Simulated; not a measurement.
Input

```yaml
crystal:
  lattice:
    - [0.0, 4.3291682718, 4.3291682718]
    - [4.3291682718, 0.0, 4.3291682718]
    - [4.3291682718, 4.3291682718, 0.0]
  atoms:
    - { symbol: Ca, position: [0.125, 0.125, 0.125] }
    - { symbol: Ca, position: [0.875, 0.875, 0.875] }
hamiltonian:
  xc: r2scan
  pseudopotentials:
    kind: paw
    paw:
      Ca: "pseudopotentials/Ca.paw"
basis:
  ecutwfc: 500
  fft_grid_basis: typed
kpoints:
  mp_grid: { grid: [11, 11, 11], shift: [0, 0, 0] }
magnetization:
  spin_polarized: false
scf:
  occupations: { method: fermi_dirac, width: 0.1 }
output:
  write_density: true
  write_potential: true
  elf: true
  volumetric_format: npy
```

and its output:

```
Engine: dft, x86_64-unknown-linux-gnu
Pseudopotentials: kind: paw
Pseudopotential: Ca, paw, valence charge 10, recommended cutoff 500 eV (meta_gga) 
Functional definition: r2SCAN
  parameter k0 = 0.174
  parameter k1 = 0.065
  parameter a1 = 4.9479
  exchange = r2scan_x(k0 = k0, k1 = k1, a1 = a1)
  correlation = r2scan_c
Crystal: 2 atoms, lattice volume = 162.272 Å³
Basis set: ecut = 500 eV, 4111 PW (Γ), exchange–correlation on 180×180×180 points (64 copies of the dense FFT grid, shifted against one another)
Bands: 14, of which v1, the nominal top of the filled ones, is band 10 counted from 1 (9 counted from 0)
Symmetry: 48 space group operations
Space group: Fd-3m (ITA 227), of the structure as read, at distance tolerance 5.5e-5 Å
k-points: 56 of 1331
Non-local potential: Ca, projectors of the file, l = 0: 3, l = 1: 2, l = 2: 2
PAW form: soft (Blöchl's): semilocal exchange-correlation on the pseudo side does not see the compensation charge
PAW frozen core: Ca, regenerated for the run's functional (the file was generated under x = pbe(κ = 0.804, μ = 0.2195149727645171), c = pbe(β = 0.06672455060314922))
PAW one-centre angular grid: Ca, 302 points (default); XC on 160 Gauss nodes
Initial density: superposition of atomic densities (neutral atoms: chi_scale 0, normalization atom), corrected by the library's trained network
Initial wavefunctions: pseudopotential atomic-orbital guess
Functional: x = r2scan, c = r2scan; τ floored in thin density (d = 2e-4 eV/Å³)
SCF iter   1: F=—  HF=-3641.098976 eV  |F-HF|=—  |Δ(HF+E_count)|=         —  Δρ=4.15e-3  dr2=7.08e-2  dr2_τ=1.79e-3  ethr=1.77e-3  ⟨swp⟩=7.2  Hψ=4999  notcnv=0
SCF iter   2: F=—  HF=-3641.115825 eV  |F-HF|=—  |Δ(HF+E_count)|=   1.68e-2  Δρ=1.62e-3  dr2=1.12e-2  dr2_τ=7.70e-4  ethr=3.54e-4  ⟨swp⟩=3.2  Hψ=2029  notcnv=0
SCF iter   3: F=—  HF=-3641.118586 eV  |F-HF|=—  |Δ(HF+E_count)|=   2.76e-3  Δρ=9.97e-4  dr2=3.12e-3  dr2_τ=2.08e-4  ethr=5.62e-5  ⟨swp⟩=3.0  Hψ=1486  notcnv=0
SCF iter   4: F=—  HF=-3641.118797 eV  |F-HF|=—  |Δ(HF+E_count)|=   2.11e-4  Δρ=1.34e-4  dr2=6.07e-5  dr2_τ=8.55e-7  ethr=1.56e-5  ⟨swp⟩=3.0  Hψ=1478  notcnv=0
SCF iter   5: F=—  HF=-3641.118841 eV  |F-HF|=—  |Δ(HF+E_count)|=   4.40e-5  Δρ=1.77e-5  dr2=8.15e-7  dr2_τ=2.92e-8  ethr=3.04e-7  ⟨swp⟩=3.1  Hψ=1620  notcnv=0
SCF iter   6: F=-3641.118843 eV  HF=-3641.118843 eV  |F-HF|=3.56e-8  |Δ(HF+E_count)|=   1.87e-6  Δρ=3.06e-6  dr2=2.16e-8  dr2_τ=4.35e-10  ethr=5.00e-10  ⟨swp⟩=5.8  Hψ=3495  notcnv=0
SCF 1 converged in 6 iterations: F = -3641.118843 eV  dr2 = 2.16e-8
SCF converged after 6 iterations
Free energy (F): -3641.118843 eV
Harris-Foulkes:  -3641.118843 eV  (|F-HF|=3.56e-8)
Internal energy: -3641.024678 eV  (E = F + TS)
E sigma→0 (E₀):  -3641.071760 eV
Entropy (-TS):   -0.094165 eV (-47.083 meV/atom)
Fermi energy:    1.482615 eV
--- Per-component energies (eV) ---
  E_band       = -457.028467
  E_kinetic    = 545.246110
  E_local      = -2193.977480  (includes V_loc(G=0)·N_el)
  E_nonlocal   = 126.449618
  E_hartree    = 771.164173
  E_xc         = -266.447165
  E_vxc        = -378.188110  (∫ρ·V_xc dr)
  E_paw        = -1727.142329  (= ΣΔE_a)
  E_vpaw       = -122.162581  (= ΣTr[D̂ρ^β])
  E_aug_tail   = -0.000008  (compensation charges beyond the density's cutoff)
  E_vtau       = 23.277874  (kinetic-family band-sum trace: ∫τ·v_τ [+ j·A + Jᵃ·Aᵃ] dr)
  E_ewald      = -895.876266
  E_core_change = -0.441331  (= ΣΔE_core)
  E_smearing   = -0.094165  (= −TS)
  E_closure    = -0.000000  (closes the sum)
  Σ components = -3641.118843   (vs F -3641.118843, Δ=0.00e0)
--- Band table (eV; the first three rows and the last of 56) ---
  k-point 0: bands = ["-43.5812", "-43.5651", "-23.6693", "-23.6693", "-23.6693", "-23.6101", "-23.6101", "-23.6101", "-1.7061", "2.2058", "2.2058", "2.2058", "2.5274", "2.5274"]
  k-point 1: bands = ["-43.5810", "-43.5654", "-23.6698", "-23.6698", "-23.6691", "-23.6104", "-23.6096", "-23.6096", "-1.6515", "2.1452", "2.2085", "2.2085", "2.5343", "2.5343"]
  k-point 2: bands = ["-43.5803", "-43.5661", "-23.6710", "-23.6710", "-23.6683", "-23.6113", "-23.6084", "-23.6084", "-1.4901", "1.9298", "2.2190", "2.2190", "2.5420", "2.5420"]
  k-point 55: bands = ["-43.5739", "-43.5724", "-23.6808", "-23.6796", "-23.6440", "-23.6361", "-23.6001", "-23.5990", "0.2714", "0.5897", "1.3530", "1.5901", "2.4485", "2.4704"]
```

Command:

```sh
dft run input.yaml --threads 1 --pin off --max-ram 3584MiB --backend cpu --events-out ev --progress --plain --runs-dir out
```

On 1 thread of Intel(R) Xeon(R) Platinum 8259CL CPU @ 2.50GHz (Skylake/Cascade Lake) (shared host) this took about 21 s of wall time and 21 s of CPU time.
